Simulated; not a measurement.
## LaBi (zincblende): zone-centre phonons and dielectric response

Perturbation theory with PBEsol on the PBEsol cell, ground state and force constants on a 6×6×6 mesh. All values are calculated for a non-magnetic cell, which may be hypothetical.

The symmetry is F-43m (No. 216, cubic); conventional cell a = 7.298 Å, 48.59 Å³ an atom. La is surrounded by 4 Bi at 3.16 Å; Bi is surrounded by 4 La at 3.16 Å.

```cif
data_structure
_symmetry_space_group_name_H-M 'P 1'
_symmetry_Int_Tables_number 1
_cell_length_a 5.1606
_cell_length_b 5.1606
_cell_length_c 5.1606
_cell_angle_alpha 60.000
_cell_angle_beta 60.000
_cell_angle_gamma 60.000
_cell_volume 97.18
loop_
_atom_site_label
_atom_site_type_symbol
_atom_site_fract_x
_atom_site_fract_y
_atom_site_fract_z
_atom_site_occupancy
La1 La 0.00000 0.00000 0.00000 1
Bi1 Bi 0.25000 0.25000 0.25000 1
```

Optical modes without the longitudinal term:
```json
{"ω (cm⁻¹)": "117", "degeneracy": "3", "IR intensity, summed over the level ((D/Å)²/amu)": "7.06"}
```

The optical mode at Γ lies at 117 cm⁻¹ without the longitudinal term. With the long-range field the highest mode reaches 139 cm⁻¹.

The clamped-ion dielectric constant comes out as 9.16 in all directions. With the ions relaxed, ε⁰ is 12.9 in all directions. Born charges, averaged over directions: La +2.92, Bi -2.92 e.

With one polar mode in a cubic crystal the Lyddane-Sachs-Teller relation applies: (ω_LO/ω_TO)² = (139.2/117.2)² = 1.410, and ε⁰/ε∞ = 12.918/9.159 = 1.410. The refractive index √ε∞ is 3.03.

For comparison, on the r2SCAN cell the mean ε∞ is 8.03 with r2SCAN (ground state on 6×6×6; least gap 1.48 eV), 8.93 with PBE (ground state on 6×6×6; least gap 1.23 eV).

Spin-orbit coupling is left out; in compounds of Pb, Bi, Tl or Hg it can lower a gap by up to about 1 eV, split its edges or invert the bands.

Cost: 8 timed runs behind this needed 4.3 s to 1.7 min of wall time each (median 15 s), on 2 threads of Arm Neoverse V1. Among them: PBE band structure (2 atoms), 4.3 s; r2SCAN single point (2 atoms), 5.9 s; PBEsol relaxation (2 atoms), 6.2 s; PBE relaxation (2 atoms), 13 s; r2SCAN relaxation (2 atoms), 16 s; PBEsol phonon run, 43 s. Launch command: `dft run input.yaml --threads 2 --pin off --max-ram 2211MiB --backend cpu --events-out ev --progress --plain --runs-dir out`. This isn't a like-for-like benchmark. The hosts were shared with other jobs. The program was a development build.
